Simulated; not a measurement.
# Structures of TiAs₃: which is lowest?

Plane-wave DFT with scalar-relativistic PAW potentials, cutoff 420 eV, Γ-centred meshes chosen by cell and gap, Gaussian smearing with energies taken to zero width. Every cell was relaxed (cell and atoms) in a run of its own, within the symmetry of its start. Functional: PBE.

Relaxed structures (starts from databases or built by putting these elements on another compound's sites):
A. Pm-3n, 8 atoms in the computed cell, a = 5.201 Å; sites (symmetry × multiplicity) Ti m-3. × 2, As -4m.2 × 6; start: built
B. P6_3/mmc, 8 atoms in the computed cell, a = 5.863 Å, c = 4.945 Å; sites (symmetry × multiplicity) Ti -6m2 × 2, As mm2 × 6; start: built
C. Pm-3m, 4 atoms in the computed cell, a = 4.172 Å; sites (symmetry × multiplicity) Ti m-3m × 1, As 4/mm.m × 3; start: built

Rank them by energy. Could pressure change the order?

| structure | group | E − E(lowest) (meV/atom) | V (Å³/atom) | gap on mesh (eV) |
| --- | --- | --- | --- | --- |
| A | Pm-3n | 0.0 | 17.58 | 0.00 |
| B | P6_3/mmc | 50 | 18.40 | 0.00 |
| C | Pm-3m | 176 | 18.16 | 0.00 |

A is lowest, 50 meV/atom under B. The lowest is also the densest of these, so pressure wouldn't bring one of the others in at first order. Other structures may lie lower than all of these, and vibrations aren't counted.

Run times: 3 timed runs behind this (PBE cell relaxation; inputs of 4 to 8 atoms) took 17 to 44 s of wall time each, on one thread of AMD EPYC 9B45 (Zen 5). Launch command: `dft run input.yaml --threads 1 --pin off --max-ram 2560MiB --backend cpu --events-out ev --progress --plain --runs-dir out`. The hosts were shared, and the program was a development build.
